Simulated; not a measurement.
LaN (WC-type structure)

Computed with an electronic-structure code (plane waves, PAW, 420 eV cutoff): PBEsol, scalar-relativistic, no spin polarisation, 10×10×10 k-mesh, Gaussian smearing of 0.05 eV. The datasets are the program's generated set soft_2.

```cif
data_structure
_symmetry_space_group_name_H-M 'P-6m2'
_symmetry_Int_Tables_number 187
_cell_length_a 3.5179
_cell_length_b 3.5179
_cell_length_c 3.2047
_cell_angle_alpha 90.000
_cell_angle_beta 90.000
_cell_angle_gamma 120.000
_cell_volume 34.35
loop_
_atom_site_label
_atom_site_type_symbol
_atom_site_symmetry_multiplicity
_atom_site_Wyckoff_symbol
_atom_site_fract_x
_atom_site_fract_y
_atom_site_fract_z
_atom_site_occupancy
La1 La 1 a 0.00000 0.00000 0.00000 1
N1 N 1 f 0.66667 0.33333 0.50000 1
```

This is a trial structure; measured cells of the compound in the Crystallography Open Database are in space group Fm-3m (rock salt).

The run used a cell of 2 atoms; the mesh refers to it.

```yaml
Volume: 17.17 Å³/atom
Band_gap: zero (metallic)
Density_of_states_at_the_Fermi_level: 0.11 states/(eV·atom)
f_electrons_orthogonalised_atomic_orbitals: La 0.33
Formation_energy_from_the_elements_0_K_uncorrected: -1.14 eV/atom
Bulk_modulus_Birch–Murnaghan: 119 GPa
Pressure_derivative_B0′: 3.6
```

Formal charges La³⁺, N³⁻ balance and leave closed shells on every ion, yet the run finds no gap: the anions' valence bands overlap the cations' empty bands by 0.3 eV on the mesh. Semilocal functionals make gaps too small, by up to about 1 eV in such compounds, so the real crystal may have a narrow gap or be a semimetal.

For elements this heavy, spin–orbit coupling would shift levels and gaps; it isn't included here.

Wall times with 2 atoms in the input, where recorded: PBEsol single point, 7.7 s; PBEsol fixed-volume relaxation (4 runs), 7.8 to 8.3 s each. They ran on 4 threads (processor not recorded). This isn't a like-for-like benchmark. The program was a development build.
